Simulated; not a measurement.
Computed with DFT PBE, scalar-relativistic, plane waves, PAW. Settings: cutoff 420 eV, Γ-centred meshes spaced at most about 0.3 Å⁻¹, and about 0.25 Å⁻¹ or finer for metals (2π included), Gaussian smearing. No spin polarisation.

Each guess is relaxed in cell and atoms at zero pressure, on a coarse mesh first where it starts far from rest and then on a converged one. The steps can't lower the symmetry of the start, but it can rise. Energies are static (0 K, no zero-point motion).

Two unrelaxed guesses for AlPd₄:

A.

```
Al Pd
1.0
     2.88919    0.00000    0.00000
    -1.44460    2.50211    0.00000
     0.00000    0.00000    9.29014
Al Pd
1 4
Direct
  0.00000 0.00000 0.00000
  0.33333 0.66667 0.86586
  0.33333 0.66667 0.37680
  0.66667 0.33333 0.13414
  0.66667 0.33333 0.62320
```

B.

```
Al Pd
1.0
     3.76585    0.00000    0.00000
     0.00000    3.76585    0.00000
     0.00000    0.00000    3.76585
Al Pd
1 4
Direct
  0.00000 0.00000 0.00000
  0.67003 0.67003 0.67003
  0.32997 0.32997 0.67003
  0.32997 0.67003 0.32997
  0.67003 0.32997 0.32997
```

Problem. Which guess leads to the lower structure, and by how much?

Solution. A ends lower, by 0.51 eV/atom. A: P-3m1 at 13.4 Å³/atom → P-3m1 at 15.2 Å³/atom; B: P-43m at 10.7 Å³/atom → P-43m at 18.0 Å³/atom. Counting all near atoms (those within 1.25 times the shortest distance at each site; a plus sign parts nearer from farther groups; a slash parts the counts of unlike sites), the end of A has Al 6+6, Pd 12/3+9 and the end of B has Al 4, Pd 1+3. End of A. Conventional cell: a = 2.848 Å, c = 10.802 Å. Al is surrounded by 6 Pd at 2.54 Å and 6 Al at 2.85 Å; Pd on its first site has 3 Al at 2.54 Å and 9 Pd at 2.85 Å; Pd on its second site has 12 Pd at 2.82–2.85 Å. End of B. Conventional cell: a = 4.484 Å. Al has 4 Pd at 2.24 Å; around Pd lie 1 Al at 2.24 Å and 3 Pd at 2.69 Å.

Ends held by symmetry can be saddle points.
